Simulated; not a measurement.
**Structure relaxation of Zn2Pb**

The calculation used an electronic-structure code, DFT PBE, scalar-relativistic, plane waves, PAW. Cutoff 420 eV, Γ-centred k mesh, Gaussian smearing, no spin polarisation in the final step.

The start puts Zn2Pb on the sites of a reported Hg2Rh cell (P4/mmm, No. 123), with Pb in place of Rh, Zn in place of Hg, at a guessed volume.

```
CELL_PARAMETERS angstrom
4.44791 0.00000 0.00000
0.00000 4.44791 0.00000
0.00000 0.00000 2.93009
ATOMIC_POSITIONS crystal
Zn 0.00000 0.50000 0.50000
Zn 0.50000 0.00000 0.50000
Pb 0.00000 0.00000 0.00000
```

Cell and atoms relax at zero pressure; the relaxation can't lower the symmetry of the start. After a coarse first stage the cell is made exact in the group found at 0.06 Å.

The zero of energy is the elements' standard structures at the same level; no fitted shifts are applied.

What does it relax into?

It keeps P4/mmm (No. 123), but not the shape of the type it started on. Conventional cell: a = 3.689 Å, c = 5.098 Å. Around Zn lie 4 Zn at 2.61 Å; Pb is coordinated by 8 Zn at 3.15 Å and 4 Pb at 3.69 Å.

```
Zn Pb
1.0
     3.68871    0.00000    0.00000
     0.00000    3.68871    0.00000
     0.00000    0.00000    5.09821
Zn Pb
2 1
Direct
  0.00000 0.50000 0.50000
  0.50000 0.00000 0.50000
  0.00000 0.00000 0.00000
```

What are its volume, energy, density and gap?

The volume per atom is 23.12 Å³ and the density is 8.09 g/cm³. The energy over the elements is 0.18 eV/atom. The gap on the 12×12×10 mesh is 0 eV (a metal).

The final run used a 12×12×10 mesh on its 3-atom cell and 0.10 eV smearing. The k mesh leaves about 4 meV/atom of noise in metals. Spin–orbit coupling is left out. Symmetry constrained the relaxation, so the result can be a saddle point.

Cost: 4 runs of about 7.7 core-minutes in all, on Arm Neoverse V2 (shared hosts).